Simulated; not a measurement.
# Calculated with an electronic-structure code: InF$_{3}$, settings compared

The command:

```bash
dft run input.yaml --threads 1 --pin off --max-ram 2560MiB --backend cpu --events-out ev --progress --plain --runs-dir out
```

input.yaml:

```yaml
crystal:
  lattice:
    - [4.004642, 0.0, 0.0]
    - [0.0, 4.004642, 0.0]
    - [0.0, 0.0, 4.004642]
  atoms:
    - { symbol: F, position: [0.0, 0.5, 0.5] }
    - { symbol: F, position: [0.5, 0.0, 0.5] }
    - { symbol: F, position: [0.5, 0.5, 0.0] }
    - { symbol: In, position: [0.0, 0.0, 0.0] }
  symmetry: { tolerance: 0.0003 }
kpoints:
  mp_grid: { grid: [5, 5, 5], shift: [0, 0, 0] }
magnetization:
  spin_polarized: false
scf:
  occupations: { method: fermi_dirac }
hamiltonian:
  pseudopotentials: { kind: paw }
  xc: pbe
basis:
  ecutwfc: 420
output:
  forces: true
  stress: true
  eigenvalues: true
  write_density: true
  write_potential: true
  elf: true
  volumetric_format: npy
```

Origin of the cell: a known structure type with other elements, at an estimated volume, so it need not be a known compound.

The smearing width isn't typed, so it takes its default of 0.1 eV.

Output of this run (shortened):

```
SCF iter   1: F=—  HF=-8019.601264 eV  Δρ=2.82e-3  dr2=3.98e-3
SCF iter   2: F=—  HF=-8019.599026 eV  Δρ=1.70e-3  dr2=8.09e-4
SCF iter   3: F=—  HF=-8019.598982 eV  Δρ=6.46e-4  dr2=1.58e-4
SCF iter   4: F=—  HF=-8019.598962 eV  Δρ=2.60e-4  dr2=2.24e-5
SCF iter   5: F=—  HF=-8019.598703 eV  Δρ=4.62e-5  dr2=6.81e-7
SCF iter   6: F=-8019.598703 eV  HF=-8019.598703 eV  Δρ=7.99e-6  dr2=1.76e-8
SCF 1 converged in 6 iterations: F = -8019.598703 eV  dr2 = 1.76e-8
SCF converged after 6 iterations
Free energy (F): -8019.598703 eV
Harris-Foulkes:  -8019.598703 eV  (|F-HF|=8.21e-9)
Internal energy: -8019.516132 eV  (E = F + TS)
E sigma→0 (E₀):  -8019.557417 eV
Entropy (-TS):   -0.082570 eV (-20.643 meV/atom)
Fermi energy:    2.315014 eV
--- Per-component energies (eV) ---
  E_band       = -206.962902
  E_kinetic    = 844.941220
  E_local      = -2774.602264  (includes V_loc(G=0)·N_el)
  E_nonlocal   = 589.744307
  E_hartree    = 1016.175670
  E_xc         = -446.252158
  E_vxc        = -394.963122  (∫ρ·V_xc dr)
  E_paw        = -4757.854667  (= ΣΔE_a)
  E_vpaw       = -504.446993  (= ΣTr[D̂ρ^β])
  E_aug_tail   = 0.006118  (compensation charges beyond the density's cutoff)
  E_ewald      = -2491.674357
  E_smearing   = -0.082570  (= −TS)
  Σ components = -8019.598703   (vs F -8019.598703, Δ=0.00e0)
--- Forces (eV/Å), atoms counted from 1 ---
  atom   1  F      0.000000    -0.000000    -0.000000
  atom   2  F     -0.000000    -0.000000    -0.000000
  atom   3  F      0.000000     0.000000    -0.000000
  atom   4  In     0.000000    -0.000000     0.000000
  max |Σ_I F_I| component: 0.0 eV/Å
--- Stress (GPa, compression-positive) ---
      -17.929011      -0.000000       0.000000
        0.000000     -17.929011       0.000000
        0.000000       0.000000     -17.929011
  P = ⅓ Tr σ = -17.9290 GPa (-179.290 kbar)
```

The same input was run again with these changes:

1. `scf.mixing.algorithm` default → anderson; `scf.mixing.beta` default → 0.3
2. `accuracy` default → high
3. `scf.mixing.algorithm` default → msr1; `scf.mixing.beta` default → 0.1; `scf.mixing.ndim` default → 2
4. `crystal.symmetry` { tolerance: 0.0003 } → { detect: false }

| run | end | SCF iterations | P (GPa) | max force component (eV/Å) | gap on mesh (eV) | moment (μB) | ΔE(σ→0) (meV/atom) |
| --- | --- | --- | --- | --- | --- | --- | --- |
| base | converged | 6 | -17.93 | 0.000 | none | – | 0 |
| 1 | converged | 7 | -17.93 | 0.000 | none | – | 0.00 |
| 2 | converged | 8 | -17.93 | 0.000 | none | – | 0.00 |
| 3 | converged | 8 | -17.93 | 0.000 | none | – | 0.00 |
| 4 | converged | 6 | -17.93 | 0.000 | none | – | 0.00 |

Energies are compared only where functional, datasets, charge and starting cell are the same.

Caveats of the base run: no spin, though holes on the anions or broken bonds may carry moments; the k mesh is coarse if the cell is a metal.

Time of the base run: 1.4 s of wall time on 1 CPU thread(s) of a shared host, from the program's own first density.
